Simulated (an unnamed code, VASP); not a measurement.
## Cross-check of Si108C107 (V_C (C site 1)) between VASP and the unnamed code

One calculation is typed for both programs; each brings its own data sets. How far apart do they land? The structure shown is the end of the unnamed-code relaxation below.

Calculated with the unnamed code; plane waves, with VASP 6.6.1 beside it; LDA.

**1. Set-up**

The cell holds 215 atoms: 108 Si and 107 C. Its edges and angles: a = 12.987 Å, b = 12.987 Å, c = 12.987 Å, α = 90.0°, β = 90.0°, γ = 90.0°. It derives from SiC (SiC (F-43m)). Nearest the centre at fractional (0.417, 0.583, 0.417): Si67 at 1.99 Å, Si65 at 1.99 Å, Si54 at 1.99 Å, Si56 at 1.99 Å, C172 at 3.05 Å, C139 at 3.05 Å, C128 at 3.05 Å, C174 at 3.05 Å. The cell carries charge +1.

**2. The unnamed code: relaxation, LDA**

The unnamed code runs on its default PAW (the set named soft_2) files.

This run makes the geometry at which the two programs are then compared.

File input.yaml:

```yaml
crystal:
  lattice:
    - [12.98691977, 0.0, 0.0]
    - [0.0, 0.0, -12.98691977]
    - [0.0, 12.98691977, 0.0]
  atoms:
    - { symbol: Si, position: [0.0, 0.0, 0.0] }
    - { symbol: Si, position: [0.0, 0.16666667, 0.16666667] }
[... 16 atom lines left out ...]
    - { symbol: Si, position: [0.16666667, 0.0, 0.83333333] }
    - { symbol: Si, position: [0.16666667, 0.16666667, 0.66666667] }
[... 3 atom lines left out ...]
    - { symbol: C, position: [0.25, 0.25, 0.91666667] }
[... 2 atom lines left out ...]
    - { symbol: Si, position: [0.16666667, 0.33333333, 0.16666667] }
[... 3 atom lines left out ...]
    - { symbol: C, position: [0.25, 0.41666667, 0.08333333] }
    - { symbol: C, position: [0.25, 0.58333333, 0.25] }
[... 17 atom lines left out ...]
    - { symbol: Si, position: [0.0, 0.83333333, 0.16666667] }
[... 2 atom lines left out ...]
    - { symbol: C, position: [0.08333333, 0.75, 0.25] }
    - { symbol: C, position: [0.08333333, 0.91666667, 0.08333333] }
    - { symbol: C, position: [0.25, 0.75, 0.08333333] }
    - { symbol: C, position: [0.25, 0.91666667, 0.25] }
    - { symbol: Si, position: [0.0, 0.66666667, 0.33333333] }
[... 2 atom lines left out ...]
    - { symbol: Si, position: [0.16666667, 0.83333333, 0.33333333] }
[... 1 atom line left out ...]
    - { symbol: C, position: [0.08333333, 0.91666667, 0.41666667] }
    - { symbol: C, position: [0.25, 0.75, 0.41666667] }
[... 1 atom line left out ...]
    - { symbol: Si, position: [0.0, 0.66666667, 0.66666667] }
    - { symbol: Si, position: [0.0, 0.83333333, 0.83333333] }
    - { symbol: Si, position: [0.16666667, 0.66666667, 0.83333333] }
    - { symbol: Si, position: [0.16666667, 0.83333333, 0.66666667] }
    - { symbol: C, position: [0.08333333, 0.75, 0.91666667] }
[... 2 atom lines left out ...]
    - { symbol: C, position: [0.25, 0.91666667, 0.91666667] }
[... 13 atom lines left out ...]
    - { symbol: C, position: [0.41666667, 0.25, 0.41666667] }
[... 2 atom lines left out ...]
    - { symbol: Si, position: [0.33333333, 0.0, 0.66666667] }
    - { symbol: Si, position: [0.33333333, 0.16666667, 0.83333333] }
[... 10 atom lines left out ...]
    - { symbol: C, position: [0.41666667, 0.41666667, 0.25] }
    - { symbol: C, position: [0.41666667, 0.58333333, 0.08333333] }
[... 2 atom lines left out ...]
    - { symbol: Si, position: [0.33333333, 0.33333333, 0.33333333] }
[... 18 atom lines left out ...]
    - { symbol: C, position: [0.41666667, 0.75, 0.25] }
[... 1 atom line left out ...]
    - { symbol: C, position: [0.58333333, 0.75, 0.08333333] }
    - { symbol: C, position: [0.58333333, 0.91666667, 0.25] }
    - { symbol: Si, position: [0.33333333, 0.66666667, 0.33333333] }
[... 10 atom lines left out ...]
    - { symbol: Si, position: [0.5, 0.83333333, 0.66666667] }
[... 10 atom lines left out ...]
    - { symbol: C, position: [0.91666667, 0.08333333, 0.08333333] }
[... 6 atom lines left out ...]
    - { symbol: C, position: [0.75, 0.25, 0.41666667] }
    - { symbol: C, position: [0.91666667, 0.08333333, 0.41666667] }
[... 1 atom line left out ...]
    - { symbol: Si, position: [0.66666667, 0.0, 0.66666667] }
    - { symbol: Si, position: [0.66666667, 0.16666667, 0.83333333] }
    - { symbol: Si, position: [0.83333333, 0.0, 0.83333333] }
    - { symbol: Si, position: [0.83333333, 0.16666667, 0.66666667] }
[... 1 atom line left out ...]
    - { symbol: C, position: [0.75, 0.25, 0.75] }
[... 2 atom lines left out ...]
    - { symbol: Si, position: [0.66666667, 0.33333333, 0.0] }
[... 3 atom lines left out ...]
    - { symbol: C, position: [0.75, 0.41666667, 0.25] }
    - { symbol: C, position: [0.75, 0.58333333, 0.08333333] }
    - { symbol: C, position: [0.91666667, 0.41666667, 0.08333333] }
[... 22 atom lines left out ...]
    - { symbol: C, position: [0.75, 0.91666667, 0.08333333] }
[... 17 atom lines left out ...]
    - { symbol: C, position: [0.91666667, 0.91666667, 0.91666667] }
  host:
    repeats: [3, 3, 3]
    atoms:
      - { symbol: Si, position: [0.0, 0.0, 0.0] }
      - { symbol: Si, position: [0.0, 0.5, 0.5] }
      # ... 6 more atoms of the perfect host
total_charge: 1
basis:
  ecutwfc: 420
  xc_grid: 2
hamiltonian:
  xc: lda
kpoints:
  mp_grid: { grid: [1, 1, 1] }
magnetization:
  spin_polarized: true
  initial_magnetization: 1
  spin_locking: { lock_magnetization: hard }
scf:
  occupations: { method: fermi_dirac, width: 0.01 }
  max_iter: 80
output:
  forces: true
  charged_corrections:
    epsilon: 7.01
    static_epsilon: 10.34
    defect_position: [0.416667, 0.583333, 0.416667]
relax:
  f_tol: 0.01
  max_steps: 80
  random_displacement: { amplitude: 0.05, seed: 9487 }
checkpoint:
  write: "../qp1_M1.relax_smeared.run"
  compress: false
  write_wavefunctions: true
  write_every: 100000
```

Launch:

```console
> dft run input.yaml --threads 12 --pin off --max-ram 56524MiB --backend cuda --events-out ev --progress --plain --runs-dir out
```

The program printed:

```text
Engine: dft, aarch64-unknown-linux-gnu
[...]
Pseudopotential: Si, paw, valence charge 4, recommended cutoff 420 eV (normal), Si.paw
Pseudopotential: C, paw, valence charge 4, recommended cutoff 420 eV (normal), C.paw
Functional definition: SPW92
[...]
Crystal: 215 atoms, lattice volume = 2190.375 Å³
Basis set: ecut = 420 eV, 42931 PW (Γ), exchange–correlation on 180×180×180 points (8 copies of the dense FFT grid, shifted against one another)
Bands: 645, of which v1, the nominal top of the filled ones, is band 430 counted from 1 (429 counted from 0)
[...]
k-points: 1
[...]
Functional: x = slater, c = lda
[...]
SCF iter   3: F=—  HF=-91795.877396 eV  |F-HF|=—  |Δ(HF+E_count)|=    5.90e1  Δρ=1.22e-2 (↑1.22e-2 ↓1.17e-2)  dr2=1.05e1  dr2_m=5.07e-2  M=1.000 μB ∫|m|=1.062 μB  β_m=0.73  ethr=3.10e-3  ⟨swp⟩=3.0  Hψ [...]
[...]
SCF iter  13: F=-91793.150404 eV  HF=-91793.150405 eV  |F-HF|=7.62e-7  |Δ(HF+E_count)|=   1.61e-6  Δρ=1.83e-6 (↑1.83e-6 ↓1.60e-6)  dr2=8.60e-7  dr2_m=5.09e-9  M=1.000 μB ∫|m|=1.037 μB  ethr=2.91e-10   [...]
SCF 1 converged in 13 iterations: F = -91793.150404 eV  dr2 = 8.60e-7
[...]
relax step   1: F+E_penalty+E_count = -91793.15040445 eV  Δ(F+E_penalty+E_count) = +0.000e0 eV  max|allowed force component| = 2.130e0 eV/Å  Δτ_max = 0.0000 Å  (13 SCF iters, dr2 threshold 2.50e-6 eV, [...]
[...]
SCF 2 converged in 6 iterations: F = -91798.443579 eV  dr2 = 5.28e-6
[...]
SCF 6 converged in 5 iterations: F = -91800.356865 eV  dr2 = 1.15e-8
relax step   6: F+E_penalty+E_count = -91800.35686496 eV  Δ(F+E_penalty+E_count) = -2.760e-4 eV  max|allowed force component| = 1.596e-3 eV/Å  Δτ_max = 0.0008 Å  (5 SCF iters, accepted)
[...]
SCF converged after 5 iterations
[...]
```

It took 11 s on 1 × NVIDIA GB200 with 12 threads of Arm Neoverse V2, shared host; peak memory 2.7 GiB.

**3. VASP: single point, LDA**

The same cell, functional (in two slightly different forms), mesh and smearing now go to VASP, with its own data sets.

Lines of VASP's logs that name or quote its potential files are left out.

File INCAR:

```
SYSTEM = Si108C107
PREC = Accurate
ENCUT = 520
EDIFF = 1E-06
NELM = 200
ISMEAR = -1
SIGMA = 0.01
LREAL = Auto
ALGO = Normal
GGA = PW92
NELECT = 859
NBANDS = 580
ISPIN = 2
MAGMOM = 0 0 0 0 0 0 0 0 0 0 0 0 0 0 0 0 0 0 0 0 0 0 0 0 0 0 0 0 0 0 0 0 0 0 0 0 0 0 0 0 0 0 0 0 0 0 0 0 0 0 0 0 0 0 0 0 0 0 0 0 0 0 0 0 0 0 0 0 0 0 0 0 0 0 0 0 0 0 0 0 0 0 0 0 0 0 0 0 0 0 0 0 0 0 0 0 0 0 0 0 0 0 0 0 0 0 0 0 0 -0 0 0 0 -0 0 0 0 -0 0 0 0 -0 0 0 0 -0 0 0 0 -0 0 0 0 -0 0 0 0 -0 0 0 0 -0 0 0 0 -0 0 0 0 -0 0 0 0 -0 0 0 0 -0 0 0 0 0 0 0 -0 0 0 0 -0 0 0 0 -0 0 0 0 -0 0 0 0 -0 0 0 0 -0 0 0 0 -0 0 0 0 -0 0 0 0 -0 0 0 0 -0 0 0 0 -0 0 0 0 -0 0 0 0 -0 0 0
LORBIT = 11
LWAVE = .FALSE.
LCHARG = .FALSE.
ISIF = 2
NUPDOWN = 1
LASPH = .TRUE.
GGA_COMPAT = .FALSE.
```

File POSCAR:

```
Si108C107
1.0
   12.9869197700      0.0000000000      0.0000000000
    0.0000000000      0.0000000000    -12.9869197700
    0.0000000000     12.9869197700      0.0000000000
Si C
108 107
Direct
    0.0001130000      0.9997190000      0.9997730000
    0.0001540000      0.1663900000      0.1662900000
[... 16 atom lines left out ...]
    0.1659900000      0.3322200000      0.5006200000
    0.1653700000      0.4997100000      0.3331400000
[... 3 atom lines left out ...]
    0.1659900000      0.4988700000      0.6672700000
[... 2 atom lines left out ...]
    0.1659900000      0.6672000000      0.1656400000
[... 3 atom lines left out ...]
    0.1653700000      0.6663600000      0.4997800000
    0.1659900000      0.8338500000      0.3323000000
[... 17 atom lines left out ...]
    0.3334700000      0.4997100000      0.1650200000
[... 2 atom lines left out ...]
    0.3334700000      0.3316000000      0.3331400000
    0.3283400000      0.4945800000      0.5049200000
    0.5001300000      0.3316000000      0.4997800000
    0.5052700000      0.4945700000      0.3280000000
    0.3326300000      0.3322200000      0.6672700000
[... 2 atom lines left out ...]
    0.5001300000      0.4997100000      0.6678900000
[... 1 atom line left out ...]
    0.3326300000      0.8338500000      0.1656400000
    0.5001300000      0.6663600000      0.1650200000
[... 1 atom line left out ...]
    0.3283300000      0.6715000000      0.3280000000
    0.3334700000      0.8344700000      0.4997800000
    0.5052600000      0.6714900000      0.5049100000
    0.5001300000      0.8344700000      0.3331400000
    0.3334700000      0.6663600000      0.6678900000
[... 2 atom lines left out ...]
    0.5009700000      0.8338500000      0.6672700000
[... 13 atom lines left out ...]
    0.6676100000      0.4988700000      0.1656400000
[... 2 atom lines left out ...]
    0.6676100000      0.3322200000      0.3323000000
    0.6682300000      0.4997100000      0.4997800000
[... 10 atom lines left out ...]
    0.6682300000      0.6663600000      0.3331400000
    0.6676100000      0.8338500000      0.5006200000
[... 2 atom lines left out ...]
    0.6676100000      0.6672000000      0.6672700000
[... 18 atom lines left out ...]
    0.2507400000      0.5820900000      0.2504000000
[... 1 atom line left out ...]
    0.0833600000      0.5830300000      0.4164600000
    0.2507400000      0.4169800000      0.4155200000
    0.2507400000      0.5839800000      0.5825200000
[... 10 atom lines left out ...]
    0.2507400000      0.7490900000      0.4174000000
[... 10 atom lines left out ...]
    0.4168000000      0.2495900000      0.4164600000
[... 6 atom lines left out ...]
    0.4158600000      0.4169800000      0.2504000000
    0.4168000000      0.5830300000      0.0830200000
[... 1 atom line left out ...]
    0.5828600000      0.5839800000      0.2504000000
    0.4177500000      0.4169800000      0.5825200000
    0.5828700000      0.4169800000      0.4174000000
    0.5828600000      0.5820900000      0.5825200000
[... 1 atom line left out ...]
    0.4168000000      0.5830300000      0.7499000000
[... 2 atom lines left out ...]
    0.4177500000      0.7490900000      0.2504000000
[... 3 atom lines left out ...]
    0.4158600000      0.7490900000      0.5825200000
    0.4168000000      0.9164800000      0.4164600000
    0.5828600000      0.7490900000      0.4155200000
[... 22 atom lines left out ...]
    0.7502500000      0.5830300000      0.4164600000
[... 17 atom lines left out ...]
    0.9168000000      0.9163300000      0.9164600000
```

File KPOINTS:

```
Automatic mesh
0
Gamma
1 1 1
0 0 0
```

Potentials, in the order of the species: Si and C (LDA family, release 64).

Launch:

```console
> export OMP_NUM_THREADS=3
> mpirun -np 1 vasp_gam
```

The program printed:

```text
[banner, memory and clock lines left out]
running    1 mpi-ranks, on    1 nodes
[...]
Offloading initialized ...    1 GPUs detected
[...]
|                                                                             |
|               ----> ADVICE to this user running VASP <----                  |
|                                                                             |
|     You enforced a specific xc type in the INCAR file but a different       |
|     [... a line on the potential file left out ...]
|     I HOPE YOU KNOW WHAT YOU ARE DOING!                                     |
|                                                                             |

 LDA part: xc-table for (Slater(with rela. corr.)+PW92), standard interpolation
 POSCAR, INCAR and KPOINTS ok, starting setup
[...]
entering main loop
       N       E                     dE             d eps       ncg     rms          rms(c)
DAV:   1     0.492435229498E+04    0.49244E+04   -0.45132E+05  2320   0.143E+03
DAV:   2    -0.145765529526E+04   -0.63820E+04   -0.60057E+04  2968   0.287E+02
DAV:   3    -0.200573910246E+04   -0.54808E+03   -0.54203E+03  2824   0.808E+01
DAV:   4    -0.201972465990E+04   -0.13986E+02   -0.13926E+02  2744   0.145E+01
DAV:   5    -0.202008140886E+04   -0.35675E+00   -0.35644E+00  2792   0.230E+00BRMIX: very serious problems
 the old and the new charge density differ
 old charge density:   860.00000 new  859.00000
    0.961E+01
DAV:   6    -0.180217427488E+04    0.21791E+03   -0.71235E+02  2592   0.246E+01    0.437E+01
DAV:   7    -0.179501712307E+04    0.71572E+01   -0.62864E+01  2848   0.777E+00    0.175E+01
DAV:   8    -0.179322767141E+04    0.17895E+01   -0.46745E+00  2624   0.219E+00    0.615E+00
DAV:   9    -0.179292216125E+04    0.30551E+00   -0.63738E-01  2640   0.899E-01    0.916E-01
[...]
DAV:  14    -0.179292429349E+04   -0.53772E-06   -0.37501E-05  2656   0.734E-03    0.165E-02
DAV:  15    -0.179292429097E+04    0.25196E-05   -0.71417E-06  2632   0.337E-03    0.669E-03
DAV:  16    -0.179292429087E+04    0.10119E-06   -0.23717E-06  1680   0.184E-03
   1 F= -.17929243E+04 E0= -.17929172E+04  d E =-.140966E-01  mag=     0.9991
```

From OUTCAR (step 3):

```text
 magnetization (x)
# of ion       s       p       d       tot
------------------------------------------
    1        0.000   0.001   0.000   0.001
    2        0.000   0.001   0.000   0.001
    3        0.000   0.001   0.000   0.001
    4        0.000   0.001   0.000   0.001
    5        0.000   0.001   0.000   0.001
    6        0.000   0.001   0.000   0.001
[...]
213       -0.000  -0.001   0.000  -0.001
  214        0.001  -0.000   0.000   0.001
  215        0.001  -0.000   0.000   0.001
--------------------------------------------------
tot          0.092   0.061   0.000   0.153
```

The run ends at a pressure of -0.82 GPa, with forces up to 0.017 eV/Å.

**4. Differences**

Known differences besides the potentials themselves: the two LDA forms differ slightly; the cutoff is 420 eV in the unnamed code and 520 eV in VASP (PREC = Accurate, projectors in real space); VASP's log shows a relativistic correction to its local exchange, the unnamed code's none. Total energies have different zeros and are not compared.

Compared:

```csv
quantity,unnamed code,VASP,difference
"total moment, fixed by the input (μB)",1.00,1.00,0.00
```

The largest component of a force difference here is 14 meV/Å. The cell carries a charge of +1 e against a uniform background, so its pressure also hangs on how the neutralising background is counted, and in a defect's cell a gap may be the spacing between its levels.

**5. Summary of results**

| Item | Value |
| --- | --- |
| difference in total moment, fixed by the input (single point, LDA) | 9.0e-4 μB |

What this shows: The difference in total moment, fixed by the input is 9.0e-4 μB (single point, LDA). The single point, LDA pair compares unlike magnetic states, so its differences don't measure the programs. Such differences can come from data sets, numerical settings and the points named under the comparisons, not from the functional's error against experiment.

[Lines on the potential files, build, host, timing and source positions are cut from VASP's logs without a mark.]

[Logs are printed without paths, hosts, clocks, repeated set-up lines and the standing remarks that a program may print on its own settings, such as how far it seeks lower states.]

[Hosts, paths, dates, database ids (printed as entryN), source tags and the programs' standing remarks are cut or masked in the printed files.]

[VASP runs that did not converge can be left out without a line of their own.]
